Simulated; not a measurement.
These are results of DFT PBE, scalar-relativistic, plane waves, PAW, and for the lanthanide a 4f-in-core norm-conserving potential, in the program, not measurements. The screen uses 630 eV, coarse Γ-centred meshes (up to 0.6 Å⁻¹ on the start cell), Gaussian smearing of 0.2 eV, tolerances of 0.08 eV/Å and 0.8 GPa and 16 steps at most, with the symmetry of each start kept. No spin polarisation. Energies are free energies per atom, good to about 0.1 eV/atom between metallic cells, end volumes are rough, and groups of ends are read at 0.1 Å.

Two unrelaxed guesses for Ca₄Dy:

A.

```xyz
5
Lattice="5.0927 0.0000 0.0000 0.0000 5.0927 0.0000 0.0000 0.0000 5.0927" Properties=species:S:1:pos:R:3 pbc="T T T"
Ca    2.5463    0.0000    0.0000
Ca    0.0000    2.5463    0.0000
Ca    0.0000    0.0000    2.5463
Ca    0.0000    0.0000    0.0000
Dy    2.5463    2.5463    2.5463
```

B.

```xyz
5
Lattice="5.6181 0.0000 0.0000 0.0000 5.6181 0.0000 0.0000 0.0000 3.7839" Properties=species:S:1:pos:R:3 pbc="T T T"
Ca    4.5204    2.8091    1.8919
Ca    1.0977    2.8091    1.8919
Ca    2.8091    4.5204    1.8919
Ca    2.8091    1.0977    1.8919
Dy    0.0000    0.0000    0.0000
```

Question: Which is lower as given, and which after relaxing?

Answer: As given, A is lower by 0.85 eV/atom. Relaxed, B is lower by 0.23 eV/atom, so the order turns round. A goes from Pm-3m at 26.4 Å³/atom to Pm-3m at 40.6 Å³/atom and gains 0.42 eV/atom. B goes from P4/mmm at 23.9 Å³/atom to P4/mmm at 40.8 Å³/atom and gains 1.50 eV/atom. The closest pair in A goes from Ca–Ca at 2.55 Å to Ca–Ca at 2.94 Å. The closest pair in B goes from Ca–Ca at 2.20 Å to Ca–Ca at 3.07 Å. At the end: counting all near atoms (those within 1.25 times the shortest distance at each site; a plus sign parts nearer from farther groups; a slash parts the counts of unlike sites), A has Ca 2/6, Dy 12+8 and B has Ca 5, Dy 2. The lowest end among all the guesses of this search lies 0.19 eV/atom under the better of the two.

The lanthanide is trivalent by construction, without f bands, f moments or other valences.

Run times: of two of the runs behind this (PBE cell relaxation; inputs of 5 atoms), the shorter took 40 s of wall time and the longer 2 min, on one thread of Arm Neoverse N1. Launch command: `dft run input.yaml --threads 1 --pin off --max-ram 2816MiB --backend cpu --events-out ev --progress --plain --runs-dir out`. The hosts were shared, and the program was a development build.
